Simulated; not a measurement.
input.yaml

```yaml
crystal:
  lattice:
    - [4.6708010954, 0.0, 0.0]
    - [0.0, 4.6708010954, 0.0]
    - [0.0, 0.0, 4.6708010954]
  atoms:
    - { symbol: Cu, position: [1.0, 1.0, 0.0] }
    - { symbol: Cu, position: [0.5, 0.5, 0.5] }
    - { symbol: Cu, position: [0.25, 0.0, 0.5] }
    - { symbol: Cu, position: [0.75, 0.0, 0.5] }
    - { symbol: Cu, position: [0.5, 0.25, 1.0] }
    - { symbol: Cu, position: [0.5, 0.75, 0.0] }
    - { symbol: Cu, position: [0.0, 0.5, 0.25] }
    - { symbol: Cu, position: [0.0, 0.5, 0.75] }
hamiltonian:
  xc: rpbe
  pseudopotentials:
    kind: paw
    paw:
      Cu: "pseudopotentials/Cu.paw"
basis:
  ecutwfc: 420
  fft_grid_basis: typed
kpoints:
  mp_grid: { grid: [7, 7, 7], shift: [0, 0, 0] }
magnetization:
  spin_polarized: false
scf:
  occupations: { method: fermi_dirac, width: 0.1 }
```

Output

```
Engine: dft, aarch64-unknown-linux-gnu
Pseudopotentials: kind: paw
Pseudopotential: Cu, paw, valence charge 19, recommended cutoff 420 eV (normal) 
Functional definition: RPBE
  parameter kappa = 0.804
  parameter beta = 0.06672455060314922
  exchange = rpbe_x(kappa = kappa, mu = beta*pi^2/3)
  correlation = pbe_c(beta = beta)
Crystal: 8 atoms, lattice volume = 101.900 Å³
Basis set: ecut = 420 eV, 1935 PW (Γ)
Bands: 85, of which v1, the nominal top of the filled ones, is band 76 counted from 1 (75 counted from 0)
Symmetry: 48 space group operations
Space group: Pm-3n (ITA 223), of the structure as read, at distance tolerance 4.7e-5 Å
k-points: 20 of 343
Non-local potential: Cu, projectors of the file, l = 0: 3, l = 1: 2, l = 2: 3, l = 3: 1
PAW form: soft (Blöchl's): semilocal exchange-correlation on the pseudo side does not see the compensation charge
PAW frozen core: Cu, regenerated for the run's functional, and the local potential with it (the file was generated under x = pbe(κ = 0.804, μ = 0.2195149727645171), c = pbe(β = 0.06672455060314922))
PAW one-centre angular grid: Cu, 590 points (default); XC on 64 Gauss nodes
Initial density: superposition of atomic densities (neutral atoms: chi_scale 0, normalization atom), corrected by the library's trained network
Initial wavefunctions: pseudopotential atomic-orbital guess
Functional: x = rpbe, c = pbe(β = 0.06672455060314922)
SCF iter   1: F=—  HF=-53042.248269 eV  |F-HF|=—  |Δ(HF+E_count)|=         —  Δρ=1.13e-2  dr2=6.77e-2  ethr=1.77e-3  ⟨swp⟩=4.8  Hψ=5005  notcnv=0  defer=14
SCF iter   2: F=—  HF=-53042.235837 eV  |F-HF|=—  |Δ(HF+E_count)|=   1.24e-2  Δρ=1.24e-3  dr2=8.65e-4  ethr=4.46e-5  ⟨swp⟩=2.0  Hψ=3015  notcnv=0  defer=25
SCF iter   3: F=—  HF=-53042.235250 eV  |F-HF|=—  |Δ(HF+E_count)|=   5.87e-4  Δρ=1.36e-3  dr2=1.18e-3  ethr=5.69e-7  ⟨swp⟩=2.0  Hψ=2723  notcnv=0  defer=25
SCF iter   4: F=—  HF=-53042.234929 eV  |F-HF|=—  |Δ(HF+E_count)|=   3.21e-4  Δρ=1.41e-4  dr2=1.03e-5  ethr=5.69e-7  ⟨swp⟩=2.0  Hψ=2296  notcnv=0  defer=25
SCF iter   5: F=—  HF=-53042.234948 eV  |F-HF|=—  |Δ(HF+E_count)|=   1.95e-5  Δρ=5.42e-5  dr2=2.10e-6  ethr=6.78e-9  ⟨swp⟩=2.0  Hψ=3194  notcnv=0  defer=25
SCF iter   6: F=—  HF=-53042.234949 eV  |F-HF|=—  |Δ(HF+E_count)|=   3.21e-7  Δρ=4.98e-5  dr2=2.02e-6  ethr=1.38e-9  ⟨swp⟩=2.0  Hψ=3192  notcnv=0  defer=25
SCF iter   7: F=—  HF=-53042.234948 eV  |F-HF|=—  |Δ(HF+E_count)|=   3.03e-7  Δρ=1.05e-5  dr2=1.23e-7  ethr=1.33e-9  ⟨swp⟩=2.0  Hψ=2376  notcnv=0  defer=25
SCF iter   8: F=-53042.234948 eV  HF=-53042.234948 eV  |F-HF|=8.59e-10  |Δ(HF+E_count)|=   1.01e-8  Δρ=2.10e-6  dr2=3.62e-9  ethr=6.58e-11  ⟨swp⟩=2.8  Hψ=3487  notcnv=0
SCF 1 converged in 8 iterations: F = -53042.234948 eV  dr2 = 3.62e-9
SCF converged after 8 iterations
Free energy (F): -53042.234948 eV
Harris-Foulkes:  -53042.234948 eV  (|F-HF|=8.59e-10)
Internal energy: -53042.160839 eV  (E = F + TS)
E sigma→0 (E₀):  -53042.197894 eV
Entropy (-TS):   -0.074109 eV (-9.264 meV/atom)
Fermi energy:    15.422048 eV
--- Per-component energies (eV) ---
  E_band       = -3063.720633
  E_kinetic    = 2392.660346
  E_local      = -33637.201414  (includes V_loc(G=0)·N_el)
  E_nonlocal   = 3128.066561
  E_hartree    = 14801.152497
  E_xc         = -712.016019
  E_vxc        = -917.041482  (∫ρ·V_xc dr)
  E_paw        = -13357.224872  (= ΣΔE_a)
  E_vpaw       = -3632.515541  (= ΣTr[D̂ρ^β])
  E_aug_tail   = 0.002499  (compensation charges beyond the density's cutoff)
  E_ewald      = -25657.262347
  E_core_change = -0.338089  (= ΣΔE_core)
  E_smearing   = -0.074109  (= −TS)
  E_closure    = 0.000000  (closes the sum)
  Σ components = -53042.234948   (vs F -53042.234948, Δ=0.00e0)
```

Launched by

```sh
dft run input.yaml --threads 4 --pin off --max-ram 8192MiB --backend cpu --events-out ev --progress --plain --runs-dir out
```

On 4 threads of Arm Neoverse V1 (shared host) this took about 2.5 s of wall time and 9.2 s of CPU time, with 0.52 GiB at the peak.
